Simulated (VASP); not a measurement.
## VASP 6.6.1 run: CsI

INCAR

```
LREAL = .FALSE.
LCHARG = .FALSE.
LASPH = .TRUE.
SIGMA = 0.02
LWAVE = .FALSE.
IVDW = 12
ISMEAR = -1
ISIF = 3
NSW = 40
EDIFFG = -0.001
NBANDS = 15
NELM = 79
EDIFF = 1E-7
ENCUT = 600
PREC = Accurate
IBRION = 2
GGA = PS
```

KPOINTS

```
KPOINTS created by Atomic Simulation Environment
0
Monkhorst-Pack
6 6 6
0 0 0
```

POSCAR

```
Cs I
 1.0000000000000000
     4.6655041020277910    0.0000000000000000   -0.0000000000000000
     0.0000000000000000    4.6655041020277910    0.0000000000000000
    -0.0000000000000000    0.0000000000000000    4.6655041020277910
 Cs  I
   1   1
Cartesian
  0.0000000000000000 -0.0000000000000000 -0.0000000000000000
  2.3327520510138955  2.3327520510138955  2.3327520510138955
```

The recommended PBE PAW datasets give the neutral cell 16 valence electrons.

Command

```
mpirun -np 1 vasp_std
```

Task: Predict the outcome of this run.

Result: It converged. Results: relaxed cell vector lengths 4.400, 4.400, 4.400 Å; relaxed cell volume 85.20 Å³.

OSZICAR

```
N       E                     dE             d eps       ncg     rms          rms(c)
DAV:   1     0.872450500997E+02    0.87245E+02   -0.63895E+03   300   0.968E+02
DAV:   2     0.223380034687E+01   -0.85011E+02   -0.78654E+02   407   0.144E+02
DAV:   3    -0.578038610030E+01   -0.80142E+01   -0.79877E+01   412   0.491E+01
DAV:   4    -0.589065655667E+01   -0.11027E+00   -0.11026E+00   366   0.704E+00
DAV:   5    -0.589192164654E+01   -0.12651E-02   -0.12651E-02   426   0.710E-01    0.134E+00
DAV:   6    -0.576729359550E+01    0.12463E+00   -0.95065E-02   356   0.150E+00    0.879E-01
DAV:   7    -0.573980478163E+01    0.27489E-01   -0.89160E-02   384   0.141E+00    0.519E-01
DAV:   8    -0.574281860128E+01   -0.30138E-02   -0.12224E-02   328   0.584E-01    0.110E-01
DAV:   9    -0.574249866420E+01    0.31994E-03   -0.95247E-04   426   0.145E-01    0.370E-02
DAV:  10    -0.574256089834E+01   -0.62234E-04   -0.17806E-04   321   0.766E-02    0.236E-02
...
DAV:   2    -0.575266879546E+01    0.63637E-05   -0.72461E-06   307   0.138E-02    0.587E-03
DAV:   3    -0.575266710442E+01    0.16910E-05   -0.51447E-06   307   0.110E-02    0.299E-03
DAV:   4    -0.575266715233E+01   -0.47906E-07   -0.59183E-08   248   0.144E-03
  19 F= -.63459220E+01 E0= -.63459220E+01  d E =-.415977E-05
       N       E                     dE             d eps       ncg     rms          rms(c)
DAV:   1    -0.575231258232E+01    0.35452E-03   -0.53869E-04   321   0.115E-01    0.252E-02
DAV:   2    -0.575228735082E+01    0.25232E-04   -0.29191E-05   307   0.277E-02    0.116E-02
DAV:   3    -0.575228036902E+01    0.69818E-05   -0.20710E-05   307   0.220E-02    0.609E-03
DAV:   4    -0.575228045886E+01   -0.89843E-07   -0.26261E-07   370   0.289E-03
  20 F= -.63459229E+01 E0= -.63459229E+01  d E =-.507365E-05
```

Standard output (part)

```
POSCAR found type information on POSCAR CsI
 POSCAR found :  2 types and       2 ions
 LDA part: xc-table for (Slater+PW92), standard interpolation
 POSCAR, INCAR and KPOINTS ok, starting setup
 WAVECAR not read
 entering main loop
 curvature:   0.00 expect dE= 0.000E+00 dE for cont linesearch  0.000E+00
 search vector abs. value=  0.922E-01
 bond charge predicted
 trial-energy change:   -0.076068  1 .order   -0.074003   -0.092169   -0.055838
 bond charge predicted
 curvature:  -1.07 expect dE=-0.103E-02 dE for cont linesearch -0.103E-02
 ZBRENT: extrapolating
 opt :   2.1155  next Energy=    -6.346006 (dE=-0.110E+00)
 bond charge predicted
 curvature:  -0.92 expect dE=-0.309E-04 dE for cont linesearch -0.309E-04
 ZBRENT: bracketing found
 ZBRENT: interpolating
 opt :   2.0732  next Energy=    -6.345922 (dE=-0.109E+00)
 bond charge predicted
 curvature:  -0.78 expect dE=-0.530E-05 dE for cont linesearch -0.530E-05
 ZBRENT: accuracy reached
 trial: gam=-0.00853 g(F)=  0.939E-69 g(S)=  0.683E-05 ort = 0.793E-03 (trialstep = 0.121E+01)
 search vector abs. value=  0.606E-09
 bond charge predicted
 ZBRENT: can't locate minimum, use default step
 bond charge predicted
 curvature:  -0.04 expect dE=-0.386E-06 dE for cont linesearch -0.322E-06
 trial: gam= 0.25333 g(F)=  0.266E-67 g(S)=  0.999E-05 ort = 0.711E-07 (trialstep = 0.117E-03)
 search vector abs. value=  0.100E-04
 bond charge predicted
 ZBRENT: can't locate minimum, use default step
 bond charge predicted
...
```

```tsv
ionic step	ΔE (meV/atom)	volume (Å³)	largest force (eV/Å)	pressure (GPa)	electronic steps
1	0.0	101.55	0.000	-1.78	14
2	-38.0	93.48	0.000	-1.17	13
3	-54.3	86.39	0.000	-0.21	14
4	-54.7	85.00	0.000	0.04	11
5	-54.7	85.31	0.000	-0.02	11
6	-54.7	85.31	0.000	-0.02	2
7	-54.7	85.31	0.000	-0.02	2
14	-54.7	85.31	0.000	-0.02	2
15	-54.7	85.31	0.000	-0.02	2
16	-54.7	85.30	0.000	-0.02	3
17	-54.7	85.30	0.000	-0.02	3
18	-54.7	85.28	0.000	-0.01	4
19	-54.7	85.26	0.000	-0.01	4
20	-54.7	85.20	0.000	0.00	4
```

The shifted mesh misses Γ, so a band edge there is missed. The volume moved far on the plane waves of the start cell, so a restart from CONTCAR is due.

On sound settings the PBEsol relaxation ends at 91.88 Å³.

The VASP run behind this (2 atoms in its input) took 2 min of wall time on one MPI rank of Intel Xeon Platinum 8488C. The host was shared with other jobs.
